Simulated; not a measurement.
# Single run: TiNi

The command:

```bash
dft run input.yaml --threads 1 --pin off --max-ram 2560MiB --backend cpu --events-out ev --progress --plain --runs-dir out
```

input.yaml:

```yaml
crystal:
  lattice:
    - [2.94496, 0.0, 0.0]
    - [0.0, 2.94496, 0.0]
    - [0.0, 0.0, 2.94496]
  atoms:
    - { symbol: Ni, position: [0.0, 0.0, 0.0] }
    - { symbol: Ti, position: [0.5, 0.5, 0.5] }
  symmetry: { tolerance: 0.0003 }
kpoints:
  mp_grid: { grid: [0, 6, 6], shift: [0, 0, 0] }
magnetization:
  spin_polarized: false
scf:
  occupations: { method: fermi_dirac }
  max_iter: 80
hamiltonian:
  pseudopotentials: { kind: paw }
  xc: pbe
basis:
  ecutwfc: 420
output:
  forces: true
  stress: true
  eigenvalues: true
```

Origin of the cell: a known structure type with other elements, at an estimated volume, so it need not be a known compound.

Output:

```
Error: invalid value for `kpoints.mp_grid.grid`: each dimension must be in 1..=255
```

Task: What is wrong with this input?

Result: It holds a mesh with a zero: `kpoints.mp_grid.grid` typed as [0, 6, 6]. The program refused the input.

Time and hardware: the run behind this (2 atoms in its input) lasted 0.14 s of wall time on one thread of AMD EPYC 7R43 (Zen 3). The host was shared, and the program was a development build.
